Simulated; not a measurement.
Convergence notes, G0W0 on CsCl (wurtzite)

CsCl built on the wurtzite prototype (it has left that coordination), relaxed with r2SCAN; one-shot G0W0 without spin-orbit coupling. These are computed values for a spin-unpolarised cell that may be hypothetical; none is a measurement. The cell started from the wurtzite prototype, but the relaxation took it to the higher symmetry P6_3/mmc (No. 194), so the name no longer describes it.

```
CELL_PARAMETERS angstrom
5.93878 0.00000 0.00000
-2.96939 5.14314 0.00000
0.00000 0.00000 6.95441
ATOMIC_POSITIONS crystal
Cs 0.33333 0.66667 0.93749
Cs 0.66667 0.33333 0.43749
Cl 0.33333 0.66667 0.43751
Cl 0.66667 0.33333 0.93751
```

Gaps are read over the mesh points alone. G0W0 here is at a finite number of bands, screening cutoff and k mesh, not at the basis limit.

| start | potentials | frequency model | mesh | empty bands | screening cutoff (eV) | Kohn-Sham gap (eV) | G0W0 gap (eV) |
| --- | --- | --- | --- | --- | --- | --- | --- |
| PBE | PAW | contour deformation | 6×6×2 | 482 | 100 | 4.49 | 6.99 |
| PBE | PAW | contour deformation | 6×6×2 | 1164 | 180 | 4.49 | 7.18 |
| PBE | PAW | contour deformation | 6×6×2 | 2259 | 260 | 4.49 | 7.27 |
| HSE06 | PAW | contour deformation | 6×6×2 | 1164 | 180 | 5.67 | 7.72 |
| r2SCAN | PAW | contour deformation | 6×6×2 | 1164 | 180 | 5.09 | 7.50 |
| PBE0 | PAW | contour deformation | 6×6×2 | 1164 | 180 | 6.41 | 7.94 |
| PBE | PAW | Godby-Needs pole | 6×6×2 | 1164 | 180 | 4.49 | 7.12 |
| PBE | PAW | contour deformation | 6×6×4 | 345 | 80 | 4.49 | 6.89 |
| PBE | norm-conserving | contour deformation | 6×6×2 | 1164 | 180 | 4.49 | 7.18 |

G0W0 moves the gap on the mesh from 4.49 eV (PBE) to 7.27 eV (direct at Γ). Renormalisation factors Z lie between 0.79 and 0.88.

Raising bands and cutoff together moves the gap by +0.19 eV (100 to 180 eV), then +0.09 eV (180 to 260 eV); the last step is still large, so the basis limit isn't reached. Starting from HSE06 (5.67 eV against PBE's 4.49 eV) gives 7.72 eV, +0.54 eV from G0W0@PBE at the same screening cutoff. Starting from r2SCAN (5.09 eV against PBE's 4.49 eV) gives 7.50 eV, +0.32 eV from G0W0@PBE at the same screening cutoff. Starting from PBE0 (6.41 eV against PBE's 4.49 eV) gives 7.94 eV, +0.76 eV from G0W0@PBE at the same screening cutoff. The Godby-Needs plasmon pole differs from contour deformation by -0.06 eV. Norm-conserving potentials (wave cutoff 789 eV against 420 eV) shift the quasiparticle gap by 0.00 eV and the PBE gap by 0.00 eV. r2SCAN runs take a wave cutoff of 500 eV.

Run times: 9 timed runs behind this (inputs of 4 atoms) needed 62 s to 8.8 min of wall time each (median 2.3 min), on one NVIDIA H100 GPU, with 2 threads of AMD EPYC 7R13 (Zen 3). The hosts were shared with other jobs. The program was a development build.
